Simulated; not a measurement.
Input

```yaml
crystal:
  lattice:
    - [14.0, 0.0, 0.0]
    - [0.0, 14.4, 0.0]
    - [0.0, 0.0, 14.8]
  atoms:
    - { symbol: Na, position: [0.5, 0.5, 0.5], spin: 1.0 }
  symmetry: { detect: false, time_reversal: true }
hamiltonian:
  xc: pbesol
  pseudopotentials:
    kind: paw
    paw:
      Na: "pseudopotentials/Na.paw"
basis:
  ecutwfc: 420
  fft_grid_basis: typed
kpoints:
  mp_grid: { grid: [1, 1, 1], shift: [0, 0, 0] }
magnetization:
  spin_polarized: true
scf:
  occupations: { method: fermi_dirac, width: 0.01 }
```

Terminal output

```
Warning: the record states the generating functional pbe (its physics header spells it `PBE`), which answers neither for hamiltonian.xc's functional nor for the pbesol family's — results may be inconsistent (PPs are generated against a specific XC)
Engine: dft, aarch64-unknown-linux-gnu
Pseudopotentials: kind: paw
Pseudopotential: Na, paw, valence charge 9, recommended cutoff 420 eV (normal) 
Functional definition: PBEsol
  exchange = pbesol_x
  correlation = pbesol_c
Crystal: 1 atoms, lattice volume = 2983.680 Å³
Basis set: ecut = 420 eV, 58327 PW (Γ)
Bands: 9, of which v1, the nominal top of the filled ones, is band 5 counted from 1 (4 counted from 0)
Symmetry: 1 space group operations
k-points: 1
Non-local potential: Na, projectors of the file, l = 0: 3, l = 1: 2, l = 2: 1
PAW form: soft (Blöchl's): semilocal exchange-correlation on the pseudo side does not see the compensation charge
PAW frozen core: Na, regenerated for the run's functional, and the local potential with it (the file was generated under x = pbe(κ = 0.804, μ = 0.2195149727645171), c = pbe(β = 0.06672455060314922))
PAW one-centre angular grid: Na, 110 points (default); XC on 64 Gauss nodes
Initial density: superposition of atomic densities (neutral atoms: chi_scale 0, normalization atom)
Starting moments: Σ|m| = 1 μB on 1 of 1 site
Initial wavefunctions: pseudopotential atomic-orbital guess
Functional: x = pbesol(κ = 0.804, μ = 0.12345679012345678), c = pbesol(β = 0.046)
iter 1 solved again at ethr=3.31e-5 eV; its pass at ethr=3.10e-3 eV (dr2=2.98e-3 eV) is discarded
SCF iter   1: F=—  HF=-1474.176844 eV  |F-HF|=—  |Δ(HF+E_count)|=         —  Δρ=7.90e-3 (↑7.90e-3 ↓7.53e-3)  dr2=2.72e-3  dr2_m=1.63e0  M=1.000 μB ∫|m|=1.000 μB  β_m=0.30  ethr=3.31e-5  ⟨swp⟩=2.5  Hψ=210  notcnv=0
spin=Collinear: Resta preconditioning applied to the charge; magnetization (m = ρ↑ − ρ↓) channel mixes plain (no charge-response kernel on spin).
SCF iter   2: F=—  HF=-1474.442563 eV  |F-HF|=—  |Δ(HF+E_count)|=   2.66e-1  Δρ=5.58e-3 (↑5.58e-3 ↓5.43e-3)  dr2=6.21e-4  dr2_m=8.29e-1  M=1.000 μB ∫|m|=1.000 μB  β_m=0.30  ethr=3.02e-5  ⟨swp⟩=3.5  Hψ=47  notcnv=0
spin-set hold released at iteration 2 (site moments show no strong build): the magnetisation degrees of freedom join the quasi-Newton model from the next iteration; the mixer history was kept
SCF iter   3: F=—  HF=-1474.576086 eV  |F-HF|=—  |Δ(HF+E_count)|=   1.34e-1  Δρ=3.94e-3 (↑3.93e-3 ↓3.94e-3)  dr2=2.38e-5  dr2_m=4.23e-1  M=1.000 μB ∫|m|=1.000 μB  β_m=0.06  ethr=6.90e-6  ⟨swp⟩=4.5  Hψ=56  notcnv=0
SCF iter   4: F=—  HF=-1474.624553 eV  |F-HF|=—  |Δ(HF+E_count)|=   4.85e-2  Δρ=3.18e-3 (↑3.13e-3 ↓3.18e-3)  dr2=6.81e-5  dr2_m=2.73e-1  M=1.000 μB ∫|m|=1.000 μB  β_m=0.33  ethr=2.65e-7  ⟨swp⟩=4.0  Hψ=52  notcnv=0
SCF iter   5: F=—  HF=-1474.708421 eV  |F-HF|=—  |Δ(HF+E_count)|=   8.39e-2  Δρ=6.74e-4 (↑6.07e-4 ↓6.74e-4)  dr2=2.85e-4  dr2_m=1.12e-2  M=1.000 μB ∫|m|=1.000 μB  β_m=0.70  ethr=2.65e-7  ⟨swp⟩=5.5  Hψ=73  notcnv=0
SCF iter   6: F=—  HF=-1474.715595 eV  |F-HF|=—  |Δ(HF+E_count)|=   7.17e-3  Δρ=1.67e-5 (↑1.67e-5 ↓1.05e-5)  dr2=1.58e-5  dr2_m=4.56e-6  M=1.000 μB ∫|m|=1.000 μB  β_m=0.85  ethr=2.65e-7  ⟨swp⟩=7.5  Hψ=85  notcnv=0  defer=1
SCF iter   7: F=—  HF=-1474.715674 eV  |F-HF|=—  |Δ(HF+E_count)|=   7.83e-5  Δρ=4.98e-6 (↑4.98e-6 ↓4.78e-6)  dr2=1.08e-6  dr2_m=2.86e-8  M=1.000 μB ∫|m|=1.000 μB  β_m=0.75  ethr=1.75e-7  ⟨swp⟩=4.0  Hψ=43  notcnv=0  defer=1
SCF iter   8: F=—  HF=-1474.715675 eV  |F-HF|=—  |Δ(HF+E_count)|=   1.58e-6  Δρ=4.83e-7 (↑2.78e-7 ↓4.83e-7)  dr2=1.64e-8  dr2_m=2.79e-9  M=1.000 μB ∫|m|=1.000 μB  β_m=0.87  ethr=1.11e-9  ⟨swp⟩=1.0  Hψ=67  notcnv=0
iter 9 met the thresholds in force, and the SCF goes on: an eigenvalue changes by 48.27 meV, over its tolerance of 0.50 meV (output.eigenvalues, Limitations)
SCF iter   9: F=-1474.715678 eV  HF=-1474.715678 eV  |F-HF|=1.57e-7  |Δ(HF+E_count)|=   2.42e-6  Δρ=6.60e-8 (↑6.24e-8 ↓6.60e-8)  dr2=1.89e-10  dr2_m=3.48e-11  M=1.000 μB ∫|m|=1.000 μB  β_m=0.94  ethr=1.82e-10  ⟨swp⟩=2.0  Hψ=35  notcnv=0
iter 10 met the thresholds in force, and the SCF goes on: an eigenvalue changes by 16.95 meV, over its tolerance of 0.50 meV (output.eigenvalues, Limitations)
SCF iter  10: F=-1474.715678 eV  HF=-1474.715678 eV  |F-HF|=3.04e-10  |Δ(HF+E_count)|=   1.58e-7  Δρ=1.21e-8 (↑1.21e-8 ↓8.63e-9)  dr2=2.03e-11  dr2_m=1.14e-12  M=1.000 μB ∫|m|=1.000 μB  β_m=1.00  ethr=2.10e-12  ⟨swp⟩=1.0  Hψ=70  notcnv=0
Mixer restart at iter 10: flushing history
iter 11 met the thresholds in force, and the SCF goes on: an eigenvalue changes by 0.09 meV, over its tolerance of 0.05 meV (output.eigenvalues, Limitations)
SCF iter  11: F=-1474.715678 eV  HF=-1474.715678 eV  |F-HF|=4.77e-12  |Δ(HF+E_count)|=  2.43e-10  Δρ=7.03e-9 (↑7.03e-9 ↓5.03e-9)  dr2=2.03e-12  dr2_m=3.96e-14  M=1.000 μB ∫|m|=1.000 μB  β_m=1.00  ethr=1.00e-12  ⟨swp⟩=1.0  Hψ=65  notcnv=0  κ⁻¹=1.0e0(r=1)
SCF iter  12: F=-1474.715678 eV  HF=-1474.715678 eV  |F-HF|=2.96e-12  |Δ(HF+E_count)|=  1.14e-12  Δρ=3.91e-9 (↑3.91e-9 ↓3.44e-9)  dr2=7.84e-13  dr2_m=6.02e-15  M=1.000 μB ∫|m|=1.000 μB  ethr=1.00e-12  ⟨swp⟩=1.0  Hψ=44  notcnv=0
SCF 1 converged in 12 iterations: F = -1474.715678 eV  dr2 = 7.84e-13
iteration 12: the least curvature of the free energy that was read at this close is 0.772 (0.974 in the run's own bands): not negative
SCF converged after 12 iterations
an eigenvalue changed by more than its tolerance at an iteration that met the thresholds in force, so the SCF went on 3 times, its first undamped step at iteration 10: the last check found none over its tolerance
Magnetization: 1.0000 μB (5.0000 up, 4.0000 down)
Absolute magnetization: 1.0008 μB (∫|ρ↑−ρ↓|, with the PAW one-centre terms)
Spin contamination: 0.0000 ħ² per cell (⟨S²⟩ above its minimum at these occupations)
Per-site moments (μB) at R_I (Å): [(0.9988378051524077, 5.775)]
Free energy (F): -1474.715678 eV
Harris-Foulkes:  -1474.715678 eV  (|F-HF|=2.96e-12)
Internal energy: -1474.715678 eV  (E = F + TS)
E sigma→0 (E₀):  -1474.715678 eV
Fermi energy:    -2.148875 eV
--- Per-component energies (eV) ---
  E_band       = -285.926535
  E_kinetic    = 119.774652
  E_local      = -2175.860056  (includes V_loc(G=0)·N_el)
  E_nonlocal   = 115.773172
  E_hartree    = 870.445113
  E_xc         = -36.513516
  E_vxc        = -47.195056  (∫ρ·V_xc dr)
  E_paw        = -253.542583  (= ΣΔE_a)
  E_vpaw       = -39.309403  (= ΣTr[D̂ρ^β])
  E_aug_tail   = -0.000025  (compensation charges beyond the density's cutoff)
  E_ewald      = -114.847129
  E_core_change = 0.054694  (= ΣΔE_core)
  E_smearing   = -0.000000  (= −TS)
  E_closure    = -0.000000  (closes the sum)
  Σ components = -1474.715678   (vs F -1474.715678, Δ=0.00e0)
--- Band table (eV) ---
  k-point 0 ↑: bands = ["-56.3431", "-28.4306", "-28.4306", "-28.4306", "-2.9409", "-0.8251", "-0.8216", "-0.8172", "-0.2313"]
  k-point 0 ↓: bands = ["-56.2843", "-28.3555", "-28.3555", "-28.3555", "-1.3569", "0.1648", "0.6856", "0.7173", "0.7510"]
```

The run behind this took 20 s on 2 threads (processor not recorded). The program was a development build.
